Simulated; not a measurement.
# NaHg: further runs on a relaxed guess, part 3 of 3

The task, for NaHg: compute bands, density of states and charges, tighten the relaxation, test it by its phonons and repeat the electronic structure at other levels of theory.

DFT PBE, scalar-relativistic, plane waves, PAW. Earlier steps stand in the parts before.

**5. Phonons at the zone centre**

Contents of input.yaml:

```yaml
crystal:
  lattice:
    - [1.8084660324, -6.0166224946, 0.0]
    - [1.8084660324, 6.0166224946, 0.0]
    - [0.0, 0.0, 5.0559001106]
  atoms:
    - { symbol: Na, position: [0.3436225673, 0.6563774327, 0.75] }
    - { symbol: Na, position: [0.6563774327, 0.3436225673, 0.25] }
    - { symbol: Hg, position: [0.0754612363, 0.9245387637, 0.75] }
    - { symbol: Hg, position: [0.9245387637, 0.0754612363, 0.25] }
basis:
  ecutwfc: 420
kpoints:
  mp_grid: { grid: [14, 14, 10] }
hamiltonian:
  xc: pbe
scf:
  occupations: { method: fermi_dirac, width: 0.15 }
output:
  eigenvalues: true
phonons:
  method: dfpt
  eigenvectors: true
```

Run with:

```sh
dft run input.yaml --threads 1 --pin off --max-ram 2560MiB --backend cpu --events-out ev --progress --plain --runs-dir out
```

Standard output:

```text
Warning: RAYON_NUM_THREADS=1 ignored (pool sized by the plan → 1); use --threads N
band count auto-derived: 36 (N_el = 58.0; filled up to band 29; 35 by the electrons, moments and atoms)
zone centre: on kpoints.mp_grid the ground state, and the responses unless they are solved on pairs of k-points, stand on 342 of the mesh's 1960 k-points, reduced under 4 symmetry operations, with k and −k counted as one. Each operation leaves every solved displacement unchanged or reverses it
Engine: dft, x86_64-unknown-linux-gnu
Pseudopotentials: kind: paw
Pseudopotential: Na, paw, valence charge 9, recommended cutoff 420 eV (normal), Na.paw
Pseudopotential: Hg, paw, valence charge 20, recommended cutoff 420 eV (normal), Hg.paw
Functional definition: PBE
  parameter kappa = 0.804
  parameter beta = 0.06672455060314922
  exchange = pbe_x(kappa = kappa, mu = beta*pi^2/3)
  correlation = pbe_c(beta = beta)
Crystal: 4 atoms, lattice volume = 110.025 Å³
Basis set: ecut = 420 eV, 2155 PW (Γ), exchange–correlation on 90×90×72 points (8 copies of the dense FFT grid, shifted against one another)
Bands: 36, of which v1, the nominal top of the filled ones, is band 29 counted from 1 (28 counted from 0)
Symmetry: 8 space group operations
k-points: 342 of 1960 (irreducible under 4 space group operations, time reversal used)
Non-local potential: Na, projectors of the file, l = 0: 3, l = 1: 2, l = 2: 1
Non-local potential: Hg, projectors of the file, l = 0: 3, l = 1: 2, l = 2: 2, l = 3: 1
PAW form: soft (Blöchl's): semilocal exchange-correlation on the pseudo side does not see the compensation charge
PAW one-centre angular grid: Na, 110 points (default); XC on 64 Gauss nodes
PAW one-centre angular grid: Hg, 590 points (default); XC on 64 Gauss nodes
Initial density: superposition of atomic densities (neutral atoms: chi_scale 0, normalization atom), corrected by the library's trained network
Initial wavefunctions: pseudopotential atomic-orbital guess
Functional: x = pbe(κ = 0.804, μ = 0.2195149727645171), c = pbe(β = 0.06672455060314922)
SCF iter   1: F=—  HF=-30600.790558 eV  |F-HF|=—  |Δ(HF+E_count)|=         —  Δρ=1.16e-3  dr2=6.64e-3  ethr=1.77e-3  ⟨swp⟩=6.4  Hψ=46769  notcnv=0  defer=33
preconditioner: auto → Kerker (q_TF=auto, 2.452 Å⁻¹)  [metal: Δε(μ)=0.007 eV  Ē_g=10.144 eV  σ=0.150 eV  W_gap=0.01  n_scr=30 (ndim 8)  ℏωp=18.1 eV  f_vac=0.007  D(μ)=1.61/eV (n_scr^D=8)]
SCF iter   2: F=—  HF=-30600.791196 eV  |F-HF|=—  |Δ(HF+E_count)|=   6.37e-4  Δρ=8.62e-4  dr2=4.44e-3  ethr=1.15e-5  ⟨swp⟩=2.2  Hψ=17787  notcnv=0  defer=23
SCF iter   3: F=—  HF=-30600.790381 eV  |F-HF|=—  |Δ(HF+E_count)|=   8.15e-4  Δρ=3.66e-4  dr2=9.07e-4  ethr=7.66e-6  ⟨swp⟩=1.6  Hψ=12507  notcnv=0  defer=23
SCF iter   4: F=—  HF=-30600.790169 eV  |F-HF|=—  |Δ(HF+E_count)|=   2.12e-4  Δρ=1.34e-4  dr2=3.03e-5  ethr=1.56e-6  ⟨swp⟩=2.2  Hψ=14685  notcnv=0  defer=23
SCF iter   5: F=—  HF=-30600.790175 eV  |F-HF|=—  |Δ(HF+E_count)|=   5.84e-6  Δρ=3.93e-5  dr2=2.78e-6  ethr=5.23e-8  ⟨swp⟩=2.2  Hψ=17210  notcnv=0  defer=23
SCF iter   6: F=—  HF=-30600.790206 eV  |F-HF|=—  |Δ(HF+E_count)|=   3.15e-5  Δρ=1.28e-5  dr2=2.50e-7  ethr=4.79e-9  ⟨swp⟩=2.9  Hψ=19375  notcnv=0  defer=23
SCF iter   7: F=—  HF=-30600.790207 eV  |F-HF|=—  |Δ(HF+E_count)|=   1.15e-7  Δρ=4.93e-6  dr2=3.89e-8  ethr=4.31e-10  ⟨swp⟩=2.0  Hψ=19086  notcnv=0  defer=23
SCF iter   8: F=—  HF=-30600.790207 eV  |F-HF|=—  |Δ(HF+E_count)|=   8.44e-9  Δρ=2.10e-6  dr2=6.31e-9  ethr=6.70e-11  ⟨swp⟩=2.0  Hψ=19531  notcnv=0  defer=23
SCF iter   9: F=—  HF=-30600.790207 eV  |F-HF|=—  |Δ(HF+E_count)|=    0.00e0  Δρ=6.36e-7  dr2=9.44e-10  ethr=1.09e-11  ⟨swp⟩=2.0  Hψ=19519  notcnv=0  defer=23
SCF iter  10: F=—  HF=-30600.790207 eV  |F-HF|=—  |Δ(HF+E_count)|=  1.38e-10  Δρ=1.80e-7  dr2=4.59e-11  ethr=1.63e-12  ⟨swp⟩=2.6  Hψ=17763  notcnv=0  defer=23
SCF iter  11: F=-30600.790207 eV  HF=-30600.790207 eV  |F-HF|=7.28e-12  |Δ(HF+E_count)|=  4.37e-11  Δρ=6.97e-8  dr2=5.98e-12  ethr=1.00e-12  ⟨swp⟩=6.1  Hψ=50559  notcnv=0
the search or the solves at the SCF's close seem to have found levels that the self-consistency loop had missed (the run counts 1). By its estimate they hold under 1e-12 electrons; where the run keeps them, the occupations were computed again with them
SCF 1 converged in 11 iterations: F = -30600.790207 eV  dr2 = 5.98e-12
DFPT response loops at Γ: preconditioner auto → Kerker (q_TF=auto, 2.452 Å⁻¹) (partly filled bands, converged f_vac=0.019); β = 1.00, the filter's whole step (`scf.mixing.beta` (0.50) is not read by the response loops under this deck's `scf.mixing.preconditioner`; to damp them name `kerker` or `kerker_dos`, under which they read `scf.mixing.beta`, and type it under 1.00, their step now; both keys bind the ground state too); Broyden in place of MSR1
the response loops of the zone centre start from zero, take more passes and end by a threshold: the memory limit or budget leaves too little room for the subspace of the ground state's own states beside the solves, or none could be made (phonons.method)
```

Wall time 3.7 min (1 thread of AMD EPYC 9R45 (Zen 5), shared host).

Time ran out before the run ended; nothing from it is used below.

**6. Level of theory: PBEsol**

Contents of input.yaml:

```yaml
crystal:
  lattice:
    - [1.8243200525, -5.991226011, 0.0]
    - [1.8243200525, 5.991226011, 0.0]
    - [0.0, 0.0, 5.0320833353]
  atoms:
    - { symbol: Na, position: [0.3440999558, 0.6559000442, 0.75] }
    - { symbol: Na, position: [0.6559000442, 0.3440999558, 0.25] }
    - { symbol: Hg, position: [0.0752261401, 0.9247738599, 0.75] }
    - { symbol: Hg, position: [0.9247738599, 0.0752261401, 0.25] }
basis:
  ecutwfc: 420
kpoints:
  mp_grid: { grid: [14, 14, 10] }
  band_path:
    path:
      - [[0.0, 0.0, 0.0], [-0.5, 0.5, 0.0], [-0.27317985, 0.72682015, 0.0]]
      - [[0.27317985, 0.27317985, 0.0], [0.0, 0.0, 0.0], [0.0, 0.0, 0.5], [0.27317985, 0.27317985, 0.5]]
      - [[-0.27317985, 0.72682015, 0.5], [-0.5, 0.5, 0.5], [-0.5, 0.5, 0.0]]
      - [[0.0, 0.0, 0.0], [0.0, 0.5, 0.0], [0.0, 0.5, 0.5], [0.0, 0.0, 0.5], [-0.5, 0.5, 0.5]]
    npoints: 14
hamiltonian:
  xc: pbesol
scf:
  occupations: { method: gaussian, width: 0.1 }
  n_extra_bands: 10
output:
  forces: true
  stress: true
  eigenvalues: true
  populations: true
  dos: { projected: true, de: 0.02, nscf_kmesh: { grid: [17, 17, 12] } }
  bader: true
  write_density: true
  write_potential: true
  elf: true
  volumetric_format: npy
```

Run with:

```sh
dft run input.yaml --threads 1 --pin off --max-ram 2560MiB --backend cpu --events-out ev --progress --plain --runs-dir out
```

Standard output:

```text
Warning: RAYON_NUM_THREADS=1 ignored (pool sized by the plan → 1); use --threads N
scf.n_extra_bands = 10 over 29 filled bands (N_el = 58.0): the run solves 39 bands
Engine: dft, x86_64-unknown-linux-gnu
Pseudopotentials: kind: paw
Pseudopotential: Na, paw, valence charge 9, recommended cutoff 420 eV (normal), Na.paw
Pseudopotential: Hg, paw, valence charge 20, recommended cutoff 420 eV (normal), Hg.paw
Functional definition: PBEsol
  exchange = pbesol_x
  correlation = pbesol_c
Crystal: 4 atoms, lattice volume = 110.000 Å³
Basis set: ecut = 420 eV, 2163 PW (Γ), exchange–correlation on 90×90×72 points (8 copies of the dense FFT grid, shifted against one another)
Bands: 39, of which v1, the nominal top of the filled ones, is band 29 counted from 1 (28 counted from 0)
Symmetry: 8 space group operations
Space group: Cmcm (ITA 63), of the structure as read, at distance tolerance 4.8e-5 Å
k-points: 342 of 1960
Non-local potential: Na, projectors of the file, l = 0: 3, l = 1: 2, l = 2: 1
Non-local potential: Hg, projectors of the file, l = 0: 3, l = 1: 2, l = 2: 2, l = 3: 1
PAW form: soft (Blöchl's): semilocal exchange-correlation on the pseudo side does not see the compensation charge
PAW frozen core: Na, regenerated for the run's functional, and the local potential with it (the file was generated under x = pbe(κ = 0.804, μ = 0.2195149727645171), c = pbe(β = 0.06672455060314922))
PAW frozen core: Hg, regenerated for the run's functional, and the local potential with it (the file was generated under x = pbe(κ = 0.804, μ = 0.2195149727645171), c = pbe(β = 0.06672455060314922))
PAW one-centre angular grid: Na, 110 points (default); XC on 64 Gauss nodes
PAW one-centre angular grid: Hg, 590 points (default); XC on 64 Gauss nodes
Initial density: superposition of atomic densities (neutral atoms: chi_scale 0, normalization atom), corrected by the library's trained network
Initial wavefunctions: pseudopotential atomic-orbital guess
Functional: x = pbesol(κ = 0.804, μ = 0.12345679012345678), c = pbesol(β = 0.046)
SCF iter   1: F=—  HF=-30288.674593 eV  |F-HF|=—  |Δ(HF+E_count)|=         —  Δρ=2.80e-3  dr2=1.78e-2  ethr=1.77e-3  ⟨swp⟩=6.8  Hψ=54018  notcnv=0  defer=473
preconditioner: auto → Kerker (q_TF=auto, 2.452 Å⁻¹)  [metal: Δε(μ)=0.008 eV  Ē_g=11.448 eV  σ=0.100 eV  W_gap=0.05  n_scr=30 (ndim 8)  ℏωp=18.1 eV  f_vac=0.010  D(μ)=1.50/eV (n_scr^D=4)]
SCF iter   2: F=—  HF=-30288.672323 eV  |F-HF|=—  |Δ(HF+E_count)|=   2.27e-3  Δρ=1.42e-3  dr2=9.51e-3  ethr=3.06e-5  ⟨swp⟩=2.4  Hψ=21994  notcnv=0  defer=594
SCF iter   3: F=—  HF=-30288.670384 eV  |F-HF|=—  |Δ(HF+E_count)|=   1.94e-3  Δρ=6.48e-4  dr2=2.76e-3  ethr=1.64e-5  ⟨swp⟩=1.3  Hψ=12117  notcnv=0  defer=594
SCF iter   4: F=—  HF=-30288.669659 eV  |F-HF|=—  |Δ(HF+E_count)|=   7.24e-4  Δρ=2.41e-4  dr2=1.35e-4  ethr=4.76e-6  ⟨swp⟩=1.9  Hψ=13204  notcnv=0  defer=594
SCF iter   5: F=—  HF=-30288.669635 eV  |F-HF|=—  |Δ(HF+E_count)|=   2.41e-5  Δρ=7.93e-5  dr2=1.23e-5  ethr=2.33e-7  ⟨swp⟩=2.2  Hψ=18350  notcnv=0  defer=594
SCF iter   6: F=—  HF=-30288.669653 eV  |F-HF|=—  |Δ(HF+E_count)|=   1.80e-5  Δρ=3.10e-5  dr2=1.25e-6  ethr=2.12e-8  ⟨swp⟩=2.0  Hψ=19117  notcnv=0  defer=594
SCF iter   7: F=—  HF=-30288.669653 eV  |F-HF|=—  |Δ(HF+E_count)|=   5.86e-8  Δρ=1.13e-5  dr2=1.99e-7  ethr=2.15e-9  ⟨swp⟩=3.0  Hψ=22605  notcnv=0  defer=594
SCF iter   8: F=-30288.669653 eV  HF=-30288.669653 eV  |F-HF|=4.66e-10  |Δ(HF+E_count)|=   3.95e-9  Δρ=2.82e-6  dr2=1.22e-8  ethr=1.72e-10  ⟨swp⟩=13.8  Hψ=89243  notcnv=0
SCF 1 converged in 8 iterations: F = -30288.669653 eV  dr2 = 1.22e-8
NSCF: frozen V_eff on 158 k-points
NSCF: frozen V_eff on 567 k-points
SCF converged after 8 iterations
Free energy (F): -30288.669653 eV
Harris-Foulkes:  -30288.669653 eV  (|F-HF|=4.66e-10)
Internal energy: -30288.662141 eV  (E = F + TS)
E sigma→0 (E₀):  -30288.665897 eV
Entropy (-TS):   -0.007513 eV (-1.878 meV/atom)
Fermi energy:    7.579037 eV
--- Per-component energies (eV) ---
  E_band       = -1443.454647
  E_kinetic    = 1449.741977
  E_local      = -9164.685941  (includes V_loc(G=0)·N_el)
  E_nonlocal   = 382.611240
  E_hartree    = 3739.204653
  E_xc         = -514.135360
  E_vxc        = -621.877069  (∫ρ·V_xc dr)
  E_paw        = -20108.558617  (= ΣΔE_a)
  E_vpaw       = -967.658088  (= ΣTr[D̂ρ^β])
  E_aug_tail   = 0.001727  (compensation charges beyond the density's cutoff)
  E_ewald      = -6073.608509
  E_core_change = 0.766690  (= ΣΔE_core)
  E_smearing   = -0.007513  (= −TS)
  E_closure    = -0.000000  (closes the sum)
  Σ components = -30288.669653   (vs F -30288.669653, Δ=0.00e0)
--- Forces (eV/Å), atoms counted from 1 ---
  atom   1  Na     0.00000000    -0.03134355     0.00000000
  atom   2  Na     0.00000000     0.03134355     0.00000000
  atom   3  Hg     0.00000000     0.15175303     0.00000000
  atom   4  Hg     0.00000000    -0.15175303     0.00000000
  max |Σ_I F_I| component: 2.78e-17 eV/Å
--- Stress (GPa, compression-positive) ---
       -1.406699       0.000000       0.000000
        0.000000      -1.390126       0.000000
        0.000000       0.000000      -1.733287
  P = ⅓ Tr σ = -1.5100 GPa (-15.100 kbar)
--- Band table (eV; the first three rows and the last of 342) ---
  k-point 0: bands = ["-107.5899", "-107.5892", "-55.9827", "-55.9791", "-55.9699", "-55.9625", "-55.9450", "-55.9426", "-44.6761", "-44.6752", "-16.7668", "-16.7659", "-16.7611", "-16.7566", "-16.7556", "-16.7548", "0.0832", "0.1076", "0.1989", "0.4929", "0.5260", "0.5678", "0.7002", "0.8497", "0.9413", "0.9659", "1.0289", "4.5579", "6.9256", "7.8083", "9.8887", "12.5952", "12.9484", "13.2159", "13.3190", "13.7322", "15.3677", "16.2956", "16.4572"]
  k-point 1: bands = ["-107.5899", "-107.5892", "-55.9827", "-55.9792", "-55.9696", "-55.9626", "-55.9449", "-55.9427", "-44.6761", "-44.6752", "-16.7669", "-16.7659", "-16.7610", "-16.7567", "-16.7555", "-16.7549", "0.0575", "0.1197", "0.2487", "0.5063", "0.5262", "0.5661", "0.6916", "0.8570", "0.9291", "0.9680", "1.0547", "4.4592", "6.9894", "7.5191", "10.3876", "11.7046", "12.2880", "13.3845", "14.1961", "14.5354", "15.3686", "16.3165", "16.5107"]
  k-point 2: bands = ["-107.5899", "-107.5893", "-55.9827", "-55.9797", "-55.9688", "-55.9629", "-55.9448", "-55.9429", "-44.6760", "-44.6753", "-16.7671", "-16.7659", "-16.7607", "-16.7571", "-16.7554", "-16.7553", "0.0330", "0.1447", "0.3368", "0.5139", "0.5334", "0.5631", "0.6690", "0.8765", "0.9298", "0.9717", "1.1412", "4.1324", "7.1731", "7.1759", "10.6797", "10.8732", "12.0487", "13.5766", "15.3535", "15.4772", "15.6876", "16.3768", "16.6954"]
  k-point 341: bands = ["-107.5896", "-107.5896", "-55.9817", "-55.9817", "-55.9654", "-55.9654", "-55.9438", "-55.9438", "-44.6757", "-44.6757", "-16.7689", "-16.7689", "-16.7589", "-16.7589", "-16.7541", "-16.7541", "0.1056", "0.1056", "0.4232", "0.4232", "0.5914", "0.5914", "0.7545", "0.7545", "0.9444", "0.9444", "2.6759", "2.6759", "5.7967", "5.7967", "13.5388", "13.5388", "13.8266", "13.8266", "14.5437", "14.5437", "16.1526", "16.1526", "17.5012"]
--- Löwdin populations: 4 sites ---
  site symbol       q [e]
     0     Na      8.9773
     1     Na      8.9773
     2     Hg     19.6771
     3     Hg     19.6771
  spilling = 0.011915 (of n_electrons = 58.000000)
--- Bader charges: 4 sites ---
  site symbol  charge [e]  shift [e]
     0     Na      0.7517     0.0000
     1     Na      0.7517     0.0000
     2     Hg     -0.7517     0.0000
     3     Hg     -0.7517     0.0000
  estimated error of the sums over rays = 4.0e-4 e
```

Wall time 57 s (1 thread of AMD EPYC 9R45 (Zen 5), shared host); peak memory 1.7 GiB.

Per atom:

| atom | Löwdin electrons | Bader charge (e) | Bader volume (Å³) |
| --- | --- | --- | --- |
| Na1 | 8.98 | +0.75 | 11.8 |
| Na2 | 8.98 | +0.75 | 11.8 |
| Hg3 | 19.68 | -0.75 | 43.2 |
| Hg4 | 19.68 | -0.75 | 43.2 |

The Löwdin counts miss 0.69 of the 58 electrons, which the atomic orbitals do not span, so they are no charges.

bands.tsv at the labelled points (eV, zero at the Fermi level; the bands nearest the Fermi level):

```
point  band 26  band 27  band 28  band 29  band 30  band 31  band 32  band 33
    Γ    -6.61    -6.55    -3.02    -0.65     0.23     2.31     5.02     5.37
    Y    -6.60    -6.38    -4.39     0.77     1.12     2.14     2.98     4.96
   C0    -6.43    -4.52    -2.21    -1.47     1.62     2.28     2.65     3.33
   Σ0    -6.43    -4.52    -2.21    -1.47     1.62     2.28     2.65     3.33
    Γ    -6.61    -6.55    -3.02    -0.65     0.23     2.31     5.02     5.37
    Z    -6.63    -5.25    -5.25     0.07     0.07     1.55     1.55     7.11
   A0    -6.43    -3.29    -3.29    -0.05    -0.05     0.59     0.59     4.58
   E0    -6.43    -3.29    -3.29    -0.05    -0.05     0.59     0.59     4.58
    T    -6.63    -4.90    -4.90    -1.78    -1.78     5.96     5.96     6.25
    Y    -6.60    -6.38    -4.39     0.77     1.12     2.14     2.98     4.96
    Γ    -6.61    -6.55    -3.02    -0.65     0.23     2.31     5.02     5.37
    S    -6.42    -4.47    -2.12    -1.22     0.74     2.24     3.07     3.19
    R    -6.43    -3.25    -3.25    -0.15    -0.15     0.99     0.99     3.48
    Z    -6.63    -5.25    -5.25     0.07     0.07     1.55     1.55     7.11
    T    -6.63    -4.90    -4.90    -1.78    -1.78     5.96     5.96     6.25
```

States per cell in windows of 1 eV, from dos.tsv and pdos.tsv (zero at the Fermi level):

| from | to | total | Na 3s | Hg 6s | Hg 5d |
| --- | --- | --- | --- | --- | --- |
| -7 | -6 | 10.54 | 0.15 | 0.34 | 10.03 |
| -6 | -5 | 0.78 | 0.17 | 0.49 | 0.12 |
| -5 | -4 | 1.09 | 0.14 | 0.82 | 0.10 |
| -4 | -3 | 0.99 | 0.13 | 0.78 | 0.04 |
| -3 | -2 | 0.61 | 0.09 | 0.48 | 0.01 |
| -2 | -1 | 0.61 | 0.41 | 0.09 | 0.01 |
| -1 | 0 | 1.41 | 0.74 | 0.15 | 0.01 |
| 0 | 1 | 1.78 | 0.47 | 0.12 | 0.01 |
| 1 | 2 | 1.58 | 0.27 | 0.10 | 0.01 |
| 2 | 3 | 1.59 | 0.26 | 0.13 | 0.01 |
| 3 | 4 | 1.84 | 0.23 | 0.08 | 0.01 |
| 4 | 5 | 1.89 | 0.22 | 0.05 | 0.01 |
| 5 | 6 | 2.21 | 0.20 | 0.03 | 0.00 |

Below -7 eV lie 42 or so more states.

The maps below are laid out on this run's own conventional cell (a, b, c = 3.649, 11.982, 5.032 Å).

Density in a lattice plane of the grid's cell (edges 11.98 and 5.03 Å, at 0.000 of the third edge), which holds Na and Hg.

Ten even steps from ' ' (0.02 e/Å³) to '@' (17.72 e/Å³):
```
                                ..          ::..
                              ++@@        --@@++
                                ..          ::..
                                                
  ..::          ..                              
  ++@@--        @@++                            
  ..::          ..                              
                                                
```
Columns run along the first of these edges and rows up along the second, over one cell in 24 and 8 even steps from the bottom left corner. Atoms in the plane (fractional): Na at (0.66, 0.75), Na at (0.34, 0.25), Hg at (0.92, 0.75), Hg at (0.08, 0.25).

ELF in the same plane.

Ten even steps from '0' (0.03) to '9' (0.75):
```
322322211111100572044565
532112211111102637044697
322322211111100572044565
233443100001110000134433
356544027500111111222322
579644073620111111221123
356544027500111111222322
233443100001110000134433
```
Columns run along the first of these edges and rows up along the second, over one cell in 24 and 8 even steps from the bottom left corner. Atoms in the plane (fractional): Na at (0.66, 0.75), Na at (0.34, 0.25), Hg at (0.92, 0.75), Hg at (0.08, 0.25).

Both are smooth fields of the valence electrons: close to the nuclei they are not physical.

**7. The levels side by side**

| level | gap (eV) | pressure (GPa) | CPU time | against the first |
| --- | --- | --- | --- | --- |
| PBE | 0.00 | 0.0 | 58 s | × 1 |
| PBEsol | 0.00 | -1.5 | 57 s | × 0.99 |

All at the geometry relaxed with the first.

**8. Results**

This closing draws on all 3 parts.

| quantity | value |
| --- | --- |
| gap | none (metal) |
| states at the Fermi level | 1.67 per eV per cell |
| Bader charges | Na +0.75, Hg -0.75 e |
| gap (PBEsol) | none (metal) |
| states at the Fermi level (PBEsol) | 1.67 per eV per cell |
| Bader charges (PBEsol) | Na +0.75, Hg -0.75 e |

**Reading.** Bands cross the Fermi level: a metal at this level of theory. Charge transfer between the atoms is strong (Bader charges up to 0.7 e). All levels find a metal. At this fixed cell PBEsol gives -1.5 GPa, so it would relax to a smaller volume. Spin-orbit coupling is left out, which matters for the bands of Hg.
